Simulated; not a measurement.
## Structures of CoSn3: which is lowest?

Plane-wave DFT with scalar-relativistic PAW potentials, cutoff 500 eV, Γ-centred meshes chosen by cell and gap, Gaussian smearing with energies taken to zero width. Every cell was relaxed (cell and atoms) in a run of its own, within the symmetry of its start. Functional: r2SCAN.

Relaxed structures (starts from databases or built by putting these elements on another compound's sites):
A. Fm-3m, 4 atoms in the computed cell, a = 7.206 Å; sites (symmetry × multiplicity) Co m-3m × 4, Sn -43m × 8 + m-3m × 4; start: built
B. Pm-3n, 8 atoms in the computed cell, a = 5.664 Å; sites (symmetry × multiplicity) Co m-3. × 2, Sn -4m.2 × 6; start: built
C. Pm-3m, 4 atoms in the computed cell, a = 4.493 Å; sites (symmetry × multiplicity) Co m-3m × 1, Sn 4/mm.m × 3; start: built

Task: Rank them by energy. Could pressure change the order?

Result:
```tsv
structure	group	E − E(lowest) (meV/atom)	V (Å³/atom)	gap on mesh (eV)
B	Pm-3n	0.0	22.72	0.00
A	Fm-3m	10.7	23.39	0.00
C	Pm-3m	14.1	22.67	0.00
```

B is lowest, 11 meV/atom under A. The two lowest differ in volume by under 3 %, too little for a first-order estimate of what pressure does to that pair (other pairs aren't weighed here); with rigid cells even 3 % in favour of the higher one would need about 3 GPa. Other structures may lie lower than all of these, and vibrations aren't counted.

The state reached may not be the lowest one. Magnetic cells started from one order each; another order can shift an energy by tens of meV per atom.

Cost: 3 timed runs behind this (r2SCAN cell relaxation; inputs of 4 to 8 atoms) took 2.5 to 6.7 min of wall time each, on one thread of Intel Xeon 6975P-C (Granite Rapids). Launch command: `dft run input.yaml --threads 1 --pin off --max-ram 3072MiB --backend cpu --events-out ev --progress --plain --runs-dir out`. The hosts were shared, and the program was a development build.
